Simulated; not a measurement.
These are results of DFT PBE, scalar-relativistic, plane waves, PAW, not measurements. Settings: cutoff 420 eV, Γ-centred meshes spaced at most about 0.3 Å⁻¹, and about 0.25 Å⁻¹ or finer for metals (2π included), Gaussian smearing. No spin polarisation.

These are static total energies at zero pressure.

Two relaxed structures of Sn3H:

1. Space group P-6m2 (No. 187), hexagonal, a = 3.345 Å, c = 9.058 Å. Sn on a site of symmetry -6m2 has 12 Sn at 3.34–3.49 Å; around Sn on a site of symmetry 3m lie 3 H at 2.52 Å and 10 Sn at 3.25–3.49 Å; H has 6 Sn at 2.52 Å.

2. Space group Pm-3m (No. 221), cubic, a = 4.671 Å. Sn is surrounded by 2 H at 2.34 Å; H is surrounded by 6 Sn at 2.34 Å.

Question: Which form is favoured at zero pressure, and by what margin per atom?

Answer: Cell 1 is lower, by 115 meV/atom. Cell 1 has space group P-6m2 (No. 187), 21.9 Å³/atom and no gap on its mesh; cell 2 has the anti-ReO3 type, space group Pm-3m (No. 221), 25.5 Å³/atom and no gap. Counting Sn atoms around H (those within 1.25 times the shortest such distance or 1.15 times the sum of covalent radii; the shortest distance is added where it is long for a bond), cell 1 has H 6 from 2.5 Å and cell 2 has H 6. The denser one is the lower, and pressure would at first widen the difference. Even the lower one lies +0.30 eV/atom against the reference forms of the elements (uncorrected), so neither is stable at this level. Both come from invented guesses.

With hydrogen, zero-point motion can shift such differences by 10 meV/atom or more. Cells relaxed within their symmetry can be saddle points.
